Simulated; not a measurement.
The elements of this relaxed trial crystal are hidden behind letters.

```
lattice vectors (Å)
  -2.2718    2.2718    2.8695
   2.2718   -2.2718    2.8695
   2.2718    2.2718   -2.8695
fractional positions
X 0.7500 0.7500 0.0000
X 0.2500 0.2500 0.0000
Z 0.6078 0.1078 0.7155
Z 0.3922 0.8922 0.2845
Z 0.8922 0.6078 0.5000
Z 0.1078 0.3922 0.5000
```

Computed with DFT PBE, scalar-relativistic, plane waves, PAW. The final run on the 6-atom cell used 420 eV, a Γ-centred 10×10×10 mesh, 0.10 eV smearing and no spin polarisation.

```
Space group                                 : I4/mcm (No. 140)
Conventional cell                           : a = 4.544 Å, c = 5.739 Å
Volume per atom                             : 9.87 Å³
Density                                     : 6.56 g/cm³
Energy over the elements                    : +0.39 eV/atom
Gap on the 10×10×10 mesh of the 6-atom cell : 0 eV (a metal)
```

Energies are uncorrected and count from the elements' standard states at the same level.

Question: X is a d-block element of period 5 and Z is a p-block element of period 2. Which elements are they?

Answer: X = Nb, Z = C, so the formula is NbC2. Density times volume gives a mean mass of 6.56 × 9.87/1.6605 = 39.0 u per atom, and this set has 39.0 u. Nb is surrounded by 8 C at 2.34 Å and 2 Nb at 2.87 Å; around C lie 1 C at 1.38 Å and 4 Nb at 2.34 Å. Other sets within the hints have nearly the same mass, so mass alone doesn't settle it; this one was computed.

Symmetry constrained the relaxation, so the result can be a saddle point. Another cell of the same search, in C2/c, lies 129 meV/atom lower, so this cell isn't the stable form at this level.

Wall times with 6 atoms in the input, where recorded: PBE single point, 5.1 s; PBE cell relaxation (3 runs), 15 to 45 s each. They ran on one thread of Intel Xeon 6975P-C (Granite Rapids). Launch command: `dft run input.yaml --threads 1 --pin off --max-ram 2560MiB --backend cpu --events-out ev --progress --plain --runs-dir out`. Each time covers all that its run computed. The hosts were shared, so the times are rough. The program was a development build.
